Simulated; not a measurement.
# How the conductance of Cu/BN/Ni changes with thickness, part 2 of 8

Aim: the conductance of Cu/BN/Ni junctions as the barrier thickens. The lower electrode is Cu fcc(111), the upper one Ni fcc(111); the barrier is BN wurtzite(0001) (whole bilayers). In the first transport cell, after relaxation, the nearest pair of electrode and barrier is Cu–N at 2.00 Å, along the normal, at the lower face and Ni–N at 2.24 Å, along the normal, at the upper one. All share a net of side 2.567 Å, which strains the lower electrode by +0.0 %, the upper one by +3.1 % and the barrier by +0.3 %, against typed lattice constants near PBE's. The first steps treat the bulk electrodes alone.

PBE DFT, plane waves, PAW files (the session's first sound run).

So far. Step 2 (The strained electrode, electrode Cu fcc(111), spin …): Little changed from the start: no atom moved by 0.005 Å and no cell edge by 0.1 %.

## (3) The strained electrode, electrode Ni fcc(111), spin collinear

System of this step: Ni. The structure is trigonal, space group R-3m (No. 166). Conventional cell: a = 2.567 Å, b = 2.567 Å, c = 5.963 Å, α = 90.00°, β = 90.00°, γ = 120.00°. Nearest to Ni lie 12 Ni at 2.48 to 2.57 Å.

The electrode is held to the junction's net and relaxed along the normal; its spacing is used for the ideal lead layers.

input.yaml reads:

```yaml
crystal:
  lattice:
    - [2.567, 0.0, 0.0]
    - [-1.2835, 2.2230872115, 0.0]
    - [0.0, 0.0, 5.9631039137]
  atoms:
    - { symbol: Ni, position: [0.0, 0.0, 0.0], spin: 0.7 }
    - { symbol: Ni, position: [0.3333333333, 0.6666666667, 0.3333333333], spin: 0.7 }
    - { symbol: Ni, position: [0.6666666667, 0.3333333333, 0.6666666667], spin: 0.7 }
magnetization:
  spin_polarized: true
kpoints:
  mp_grid: { grid: [18, 18, 5] }
scf:
  occupations: { method: fermi_dirac, width: 0.1 }
  max_iter: 150
hamiltonian:
  xc: pbe
relax:
  f_tol: 0.01
  max_steps: 40
  cell: { fix: [a, b, angles] }
```

Run with:

```bash
$ dft run input.yaml --threads 4 --pin off --max-ram 12288MiB --backend cpu --events-out ev --progress --plain --runs-dir out
```

Numbers of over 12 decimals in the logs are rounded to 6 here.

What it wrote:

```text
[...]
Crystal: 3 atoms, lattice volume = 34.029 Å³
Basis set: ecut = 420 eV, 661 PW (Γ), exchange–correlation on 36×36×80 points (8 copies of the dense FFT grid, shifted against one another)
Bands: 34, of which v1, the nominal top of the filled ones, is band 27 counted from 1 (26 counted from 0)
Symmetry: 36 space group operations
[...]
k-points: 165 of 1620
[...]
Starting moments: Σ|m| = 2.1 μB on 3 of 3 sites
[...]
SCF iter   1: F=—  HF=-17516.759482 eV  |F-HF|=—  |Δ(HF+E_count)|=         —  Δρ=5.99e-2 (↑1.39e-2 ↓5.99e-2)  dr2=1.09e0  dr2_m=1.80e-1  M=2.197 μB ∫|m|=2.319 μB  β_m=0.30  ethr=2.02e-3  ⟨swp⟩=1.0  Hψ=49789  notcnv=0
[...]
spin=Collinear: Kerker preconditioning applied to the charge; magnetization (m = ρ↑ − ρ↓) channel mixes plain (no charge-response kernel on spin).
SCF iter   2: F=—  HF=-17516.792871 eV  |F-HF|=—  |Δ(HF+E_count)|=   3.34e-2  Δρ=2.63e-2 (↑2.63e-2 ↓1.52e-2)  dr2=4.61e-2  dr2_m=9.71e-2  M=2.166 μB ∫|m|=2.324 μB  β_m=0.31  ethr=2.02e-3  ⟨swp⟩=2.0  Hψ=17384  notcnv=0
[...]
SCF iter  12: F=-17519.170895 eV  HF=-17519.170895 eV  |F-HF|=5.46e-11  |Δ(HF+E_count)|=   9.61e-9  Δρ=1.71e-6 (↑7.81e-7 ↓1.71e-6)  dr2=4.58e-10  dr2_m=1.13e-10  M=1.909 μB ∫|m|=2.186 μB  ethr=3.53e-11  ⟨swp⟩=2.3  Hψ=38862  notcnv=0
SCF 1 converged in 12 iterations: F = -17519.170895 eV  dr2 = 4.58e-10
[...]
relax step   1: F+E_penalty+E_count = -17519.17089488 eV  Δ(F+E_penalty+E_count) = +0.000e0 eV  max|allowed force component| = 1.428e-27 eV/Å  Δτ_max = 0.0000 Å  P = -6.415 GPa  Ω = 34.029 Å³  fix = [a, b, alpha, beta, gamma]  reactions: a -10.329, b -10.329 GPa  (12 SCF iters, dr2 threshold 1.00e-7 eV, accepted)
Crystal: 3 atoms, lattice volume = 34.091 Å³
Basis set: ecut = 420 eV, 685 PW (Γ), exchange–correlation on 36×36×80 points (8 copies of the dense FFT grid, shifted against one another)
[...]
Starting moments: Σ|m| = 2.1 μB on 3 of 3 sites; this step starts from the density that it was given
[...]
SCF iter   7: F=-17519.171292 eV  HF=-17519.171292 eV  |F-HF|=8.12e-8  |Δ(HF+E_count)|=   2.32e-8  Δρ=1.53e-5 (↑7.33e-6 ↓1.53e-5)  dr2=1.02e-7  dr2_m=5.80e-9  M=1.911 μB ∫|m|=2.189 μB  ethr=2.03e-11  ⟨swp⟩=2.0  Hψ=38325  notcnv=0
SCF 2 converged in 7 iterations: F = -17519.171292 eV  dr2 = 1.02e-7
relax step   2: F+E_penalty+E_count = -17519.17129213 eV  Δ(F+E_penalty+E_count) = -3.973e-4 eV  max|allowed force component| = 6.005e-27 eV/Å  Δτ_max = 0.0000 Å  P = -6.741 GPa  Ω = 34.091 Å³  energy of the carried Pulay correction = -2.144e-5 eV  fix = [a, b, alpha, beta, gamma]  reactions: a -10.503, b -10.503 GPa  (7 SCF iters, dr2 threshold 3.00e-7 eV, accepted)
Crystal: 3 atoms, lattice volume = 34.167 Å³
Basis set: ecut = 420 eV, 687 PW (Γ), exchange–correlation on 36×36×80 points (8 copies of the dense FFT grid, shifted against one another)
[...]
SCF iter   7: F=-17519.171452 eV  HF=-17519.171452 eV  |F-HF|=9.77e-8  |Δ(HF+E_count)|=   2.95e-8  Δρ=1.69e-5 (↑8.13e-6 ↓1.69e-5)  dr2=1.23e-7  dr2_m=7.06e-9  M=1.913 μB ∫|m|=2.192 μB  ethr=3.15e-11  ⟨swp⟩=2.0  Hψ=38096  notcnv=0
SCF 3 converged in 7 iterations: F = -17519.171452 eV  dr2 = 1.23e-7
relax step   3: F+E_penalty+E_count = -17519.17145237 eV  Δ(F+E_penalty+E_count) = -1.602e-4 eV  max|allowed force component| = 4.484e-27 eV/Å  Δτ_max = 0.0000 Å  P = -7.143 GPa  Ω = 34.167 Å³  energy of the carried Pulay correction = -4.807e-5 eV  fix = [a, b, alpha, beta, gamma]  reactions: a -10.719, b -10.719 GPa  (7 SCF iters, dr2 threshold 3.00e-7 eV, accepted)
Basis set: ecut = 420 eV, 687 PW (Γ), exchange–correlation on 36×36×90 points (8 copies of the dense FFT grid, shifted against one another)
[...]
SCF iter   8: F=-17519.171498 eV  HF=-17519.171498 eV  |F-HF|=7.28e-12  |Δ(HF+E_count)|=  3.64e-12  Δρ=9.83e-9 (↑3.99e-9 ↓9.83e-9)  dr2=1.67e-14  dr2_m=5.14e-15  M=1.913 μB ∫|m|=2.192 μB  ethr=1.00e-12  ⟨swp⟩=3.8  Hψ=42958  notcnv=0
SCF 4 converged in 8 iterations: F = -17519.171498 eV  dr2 = 1.67e-14
relax step   4: F+E_penalty+E_count = -17519.17149836 eV  Δ(F+E_penalty+E_count) = -4.599e-5 eV  max|allowed force component| = 3.445e-29 eV/Å  Δτ_max = 0.0000 Å  P = -7.148 GPa  Ω = 34.167 Å³  fix = [a, b, alpha, beta, gamma]  reactions: a -10.723, b -10.723 GPa  stress off target by 1.92e-3 GPa on what of the cell is left free  SCF on the basis re-selected at this cell (its energy is not comparable with the rows above)  (8 SCF iters)
basis re-selected at this cell: Δ(F+E_penalty+E_count) = -4.599e-5 eV, ΔP = -0.006 GPa vs the last step (what re-selecting the basis moved, of the pressure what is left beyond the Pulay correction that the steps carried, after the strain that the cell walked since its last selection, with what the two solves' SCF thresholds leave and, on support functions, any second-order correction that the steps lacked; it is no measure of the basis error at this ecutwfc). The dense FFT grid was sized anew with the basis: this SCF ran on 18×18×45 points, the steps before it on 18×18×40, so part of this shift can come from that change (see relax.cell in the input reference). [rest of the remark cut]
SCF converged after 8 iterations
Magnetization: 1.9133 μB (27.9566 up, 26.0434 down)
Absolute magnetization: 2.1947 μB (∫|ρ↑−ρ↓|, with the PAW one-centre terms)
[...]
Per-site moments (μB) at R_I (Å): [(0.678712, 1.025412), (0.678712, 1.025412), (0.678712, 1.025412)]
Free energy (F): -17519.171498 eV
[...]
Internal energy: -17519.004492 eV  (E = F + TS)
E sigma→0 (E₀):  -17519.087995 eV
Entropy (-TS):   -0.167006 eV (-55.669 meV/atom)
Fermi energy:    17.155293 eV
[...]
--- Stress (GPa, compression-positive) ---
      -10.723408       0.000000      -0.000000
        0.000000     -10.723408       0.000000
       -0.000000       0.000000       0.001919
  P = ⅓ Tr σ = -7.1483 GPa (-71.483 kbar)
--- Relaxed structure (3 steps of the walk, 3 accepted, 1 SCFs on fresh bases) ---
[...]
cell:  # Å, volume = 34.1669 Å³
    - [2.567000, 0, 0]
    - [-1.283500, 2.223087, 0]
    - [0, 0, 5.987191]
  atoms:
    - { symbol: Ni, position: [0, 0, 0] }
    - { symbol: Ni, position: [0.333333, 0.666667, 0.333333] }
    - { symbol: Ni, position: [0.666667, 0.333333, 0.666667] }
```

Elapsed: 19 s, on 4 threads of Arm Neoverse V2, shared host; peak memory 0.57 GiB.

Relaxation path:

```
step  energy less that of the first step (eV)  largest force component (eV/Å)  pressure (GPa)  volume (Å³)
   1                                   0.0000                          0.0000           -6.42        34.03
   2                                  -0.0004                          0.0000           -6.74        34.09
   3                                  -0.0006                          0.0000           -7.14        34.17
  4*                                  -0.0006                          0.0000           -7.15        34.17
```

Relaxation steps marked * repeat the geometry before them on a plane-wave basis chosen anew for their cell, so energy and pressure can jump there.

Forces are held to the 36 operations that the run works with; a distortion that breaks them can't arise in this run.

```
conventional cell, symmetrised  before  after  change
                         a (Å)   2.567  2.567  -0.0 %
                         b (Å)   2.567  2.567  -0.0 %
                         c (Å)   5.963  5.987  +0.4 %
              volume (Å³/atom)   11.34  11.39  +0.4 %
```

The relaxed structure:

```
Ni
1.0
     2.56700    0.00000    0.00000
    -1.28350    2.22309    0.00000
     0.00000    0.00000    5.98719
Ni
3
Cartesian
  0.0000 0.0000 0.0000
  0.0000 1.4821 1.9957
  1.2835 0.7410 3.9915
```

This step gave:

```yaml
free_energy: -17519.1715 eV
fermi_energy: 17.16 eV
magnetization: 1.913 μB
absolute_magnetization: 2.195 μB
pressure: -7.148 GPa
```

(Continued in part 3 of 8.)

[Logs are printed without paths, hosts, clocks, repeated set-up lines and the standing remarks that a program may print on its own settings, such as how far it seeks lower states.]

[Hosts, paths, dates, database ids (printed as entryN), source tags and the programs' standing remarks are cut or masked in the printed files.]
